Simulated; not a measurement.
Computed with DFT PBE, scalar-relativistic, plane waves, PAW. Settings: cutoff 420 eV, Γ-centred meshes spaced at most about 0.3 Å⁻¹, and about 0.25 Å⁻¹ or finer for metals (2π included), Gaussian smearing. No spin polarisation.

These are static total energies at zero pressure.

Two relaxed structures of BaPtPbSe₃:

A.

```xyz
6
Lattice="4.7416 0.0000 0.0000 0.0000 4.7416 0.0000 0.0000 0.0000 7.6527" Properties=species:S:1:pos:R:3 pbc="T T T"
Ba    0.0000    0.0000    2.3817
Pt    2.3708    2.3708    6.6093
Pb    0.0000    0.0000    5.8605
Se    2.3708    0.0000    7.6112
Se    0.0000    2.3708    7.6112
Se    2.3708    2.3708    3.8557
```

B.

```xyz
6
Lattice="4.3596 0.0000 0.0000 -2.1798 3.7755 0.0000 0.0000 0.0000 9.8636" Properties=species:S:1:pos:R:3 pbc="T T T"
Ba    0.0000    2.5170    6.2606
Pt    2.1798    1.2585    3.4101
Pb    0.0000    0.0000    0.2701
Se    2.1798    1.2585    8.3236
Se    0.0000    2.5170    2.1698
Se    0.0000    0.0000    4.2248
```

Question: Which form is favoured at zero pressure, and by what margin per atom?

Answer: B is lower, by 81 meV/atom. A has space group P4mm (No. 99), 28.7 Å³/atom and no gap on its mesh; B has space group P3m1 (No. 156), 27.1 Å³/atom and no gap. Counting Se atoms around Ba, Pb and Pt (those within 1.25 times the shortest such distance or 1.15 times the sum of covalent radii), A has Ba 8, Pt 5, Pb 4 and B has Ba 6, Pt 6, Pb 6. The denser one is the lower, and pressure would at first widen the difference. In A, Ba is surrounded by 4 Se at 3.39 Å, 1 Pb at 3.48 Å and 4 Se at 3.66 Å; Pt has 4 Se at 2.57 Å and 1 Se at 2.75 Å; Pb has 4 Se at 2.95 Å, 4 Pt at 3.44 Å and 1 Ba at 3.48 Å; Se on a site of symmetry 2mm is surrounded by 2 Pt at 2.57 Å, 2 Pb at 2.95 Å, 4 Se at 3.35 Å and 2 Ba at 3.39 Å; 1 more site not described. In B, Ba has 6 Se at 3.24–3.25 Å and 3 Pt at 3.80 Å; Pt has 3 Se at 2.65 Å, 3 Se at 2.81 Å and 3 Ba at 3.80 Å; around Pb lie 6 Se at 3.10–3.15 Å; around Se on its first site lie 3 Pb at 3.10 Å and 3 Ba at 3.25 Å; 2 more sites not described. Both come from invented guesses. The lowest form computed isn't among them: it has space group Cm (No. 8), 31.7 Å³/atom and lies 23 meV/atom below the best shown.

These runs have no spin–orbit coupling, which can matter for Pb and Pt. Cells relaxed within their symmetry can be saddle points. Some types were kept out of the candidates beforehand, so the set may lack a known form.
